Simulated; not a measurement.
Relaxed free-standing sheet of MgI2 (a trial structure of the 1T type):

```xyz
3
Lattice="4.1323 0.0000 0.0000 -2.0662 3.5787 0.0000 0.0000 0.0000 32.0000" Properties=species:S:1:pos:R:3 pbc="T T F"
Mg    0.0000    0.0000   16.0000
I     0.0000    2.3858   17.6818
I     2.0662    1.1929   14.3182
```

These are results of DFT PBE+D3(BJ), scalar-relativistic, plane waves, PAW, not measurements. Cutoff 420 eV; k points 6×6×1 on the computed 3-atom cell (Γ-centred); Gaussian smearing, width 0.02 eV; no spin polarisation. The sheet is isolated along c (Coulomb cut-off).

* Band gap on the sampled k points: 3.64 eV
* Least direct gap: 4.09 eV
* Ionisation potential from the Kohn-Sham band edge: 6.34 eV
* Electron affinity from the Kohn-Sham band edge: 2.70 eV
* Bader charges (e): Mg1 1.62, I2 -0.81, I3 -0.81

Path Γ–M–K–Γ, 16 steps a segment, one row in 2; levels in eV from the Fermi level, bands counted among those of the PAW valence electrons:

| k (1/Å) | point | band 20 | band 21 | band 22 | band 23 | band 24 | band 25 |
| --- | --- | --- | --- | --- | --- | --- | --- |
| 0.000 | Γ | -2.09 | -1.82 | -1.82 | 2.27 | 3.13 | 4.13 |
| 0.110 |  | -2.15 | -1.97 | -1.83 | 2.42 | 3.31 | 4.16 |
| 0.220 |  | -2.31 | -2.28 | -1.87 | 2.75 | 3.65 | 4.15 |
| 0.329 |  | -2.44 | -2.42 | -1.94 | 2.94 | 3.64 | 4.26 |
| 0.439 |  | -2.62 | -2.42 | -2.04 | 2.73 | 3.69 | 4.25 |
| 0.549 |  | -2.77 | -2.44 | -2.14 | 2.38 | 3.67 | 4.19 |
| 0.658 |  | -2.89 | -2.48 | -2.22 | 2.08 | 3.62 | 4.04 |
| 0.768 |  | -2.97 | -2.55 | -2.28 | 1.89 | 3.61 | 3.88 |
| 0.878 | M | -2.99 | -2.58 | -2.29 | 1.82 | 3.64 | 3.79 |
| 0.941 |  | -3.06 | -2.57 | -2.33 | 1.87 | 3.71 | 3.83 |
| 1.005 |  | -3.22 | -2.54 | -2.43 | 2.01 | 3.89 | 3.94 |
| 1.068 |  | -3.28 | -2.56 | -2.52 | 2.20 | 4.14 | 4.15 |
| 1.131 |  | -3.34 | -2.67 | -2.52 | 2.37 | 4.39 | 4.41 |
| 1.195 |  | -3.46 | -2.73 | -2.53 | 2.50 | 4.54 | 4.56 |
| 1.258 |  | -3.61 | -2.73 | -2.55 | 2.57 | 4.53 | 4.62 |
| 1.321 |  | -3.75 | -2.69 | -2.59 | 2.60 | 4.53 | 4.63 |
| 1.385 | K | -3.81 | -2.64 | -2.64 | 2.60 | 4.58 | 4.58 |
| 1.511 |  | -3.62 | -2.77 | -2.52 | 2.62 | 4.37 | 4.79 |
| 1.638 |  | -3.28 | -2.89 | -2.40 | 2.70 | 4.18 | 4.92 |
| 1.765 |  | -2.91 | -2.85 | -2.33 | 2.85 | 4.10 | 4.72 |
| 1.891 |  | -2.64 | -2.58 | -2.28 | 3.01 | 4.14 | 4.29 |
| 2.018 |  | -2.43 | -2.39 | -2.14 | 3.10 | 3.96 | 4.19 |
| 2.145 |  | -2.40 | -2.18 | -1.96 | 2.87 | 3.88 | 4.01 |
| 2.272 |  | -2.19 | -1.98 | -1.84 | 2.46 | 3.36 | 4.17 |
| 2.398 | Γ | -2.09 | -1.82 | -1.82 | 2.27 | 3.13 | 4.13 |

Spin-orbit coupling is left out, which matters for the bands of heavy elements.

Time and hardware: the PBE+D3(BJ) single point behind this (3 atoms in its input) took 28 s on one thread (processor not recorded). The program was a development build.
